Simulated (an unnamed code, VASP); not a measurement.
## Two plane-wave programs on CdTe (CdTe (110), 4 layers)

The input INCAR:

```
SYSTEM = CdTe
PREC = Accurate ; ENCUT = 520
EDIFF = 1E-7 ; ISMEAR = -1
SIGMA = 0.02 ; LREAL = .False.
LASPH = .True. ; NELM = 100
ALGO = Normal ; ISIF = 2
LWAVE = .False. ; LCHARG = .False.
GGA = PE ; NBANDS = 46
```

Contents of KPOINTS:

```
regular mesh
0
Gamma
  6 4 1
  0 0 0
```

File POSCAR:

```
CdTe
1.0
    4.6780529360      0.0000000000      0.0000000000
    0.0000000000      6.6157659075      0.0000000000
    0.0000000000      0.0000000000     23.0171000000
Cd Te
4 4
Direct
    0.0000000000      0.8255243239      0.3744053191
    0.5000000000      0.3984669561      0.4407514304
    0.0000000000      0.8984443649      0.5592565199
    0.5000000000      0.3255400977      0.6255957292
    0.5000000000      0.6289873078      0.3372846884
    0.0000000000      0.1470210744      0.4539438280
    0.5000000000      0.6470216670      0.5460497330
    0.0000000000      0.1289942083      0.6627127509
```

Input for the unnamed code:

```yaml
crystal:
  lattice:
    - [4.678052936, 0.0, 0.0]
    - [0.0, 6.6157659075, 0.0]
    - [0.0, 0.0, 23.0171]
  atoms:
    - { symbol: Cd, position: [0.0, 0.8255243239, 0.3744053191] }
    - { symbol: Te, position: [0.5, 0.6289873078, 0.3372846884] }
    - { symbol: Cd, position: [0.5, 0.3984669561, 0.4407514304] }
    - { symbol: Te, position: [0.0, 0.1470210744, 0.453943828] }
    - { symbol: Cd, position: [0.0, 0.8984443649, 0.5592565199] }
    - { symbol: Te, position: [0.5, 0.647021667, 0.546049733] }
    - { symbol: Cd, position: [0.5, 0.3255400977, 0.6255957292] }
    - { symbol: Te, position: [0.0, 0.1289942083, 0.6627127509] }
kpoints:
  mp_grid: { grid: [6, 4, 1] }
scf:
  occupations: { method: fermi_dirac, width: 0.02 }
hamiltonian:
  xc: pbe
  pseudopotentials: { kind: paw }
output:
  forces: true
  stress: true
  eigenvalues: true
  core_levels:
    shells: { Cd: ["3d"] }
    counted_from: conduction_bottom
    add_spin: false
```

Alike in both runs: task single point; functional PBE; k mesh 6 × 4 × 1; occupations fermi-dirac, width 0.02 eV; no spin polarisation.

```csv
,VASP,unnamed code
version,VASP 6.6.1,unnamed code
potentials or method,"VASP PAW PBE potentials, release 64 (Cd, Te)","PAW with the unnamed code's default frozen-core files, scalar-relativistic"
plane-wave cutoff (eV),520,420
valence electrons in the cell,72,144
```

```csv
,VASP,unnamed code,unnamed code less VASP
gap on the k mesh at the Fermi level (eV),1.38,1.39,+0.005
rms of the force components (eV/Å),0.007,0.002,-0.0058
```

The functional is the same, so the differences come from potentials, cutoffs and numerics. The two sets of potentials don't hold the same shells in valence. The unnamed code warned: «near_symmetry_operation_missed_by_atoms».

Caveats: spin-orbit coupling is left out, which moves the levels of the heavy elements.

Cost of the runs:

|  | unnamed code | VASP |
| --- | --- | --- |
| wall time | 191 s | not given |
| run on | 3 threads | 1 core |
| processor | Arm Neoverse V1 | AMD EPYC 9R45 (Zen 5) |
| launch command | `dft run input.yaml --threads 3 --pin off --max-ram 8192MiB --backend cpu --events-out ev --progress --plain --runs-dir out` | `mpirun -np 1 vasp_std > vasp.out` |

Each time is that of a single run on a shared host, so it is rough. A run may also have computed things that aren't shown. The unnamed code was a development build. These times show the scale of the cost.
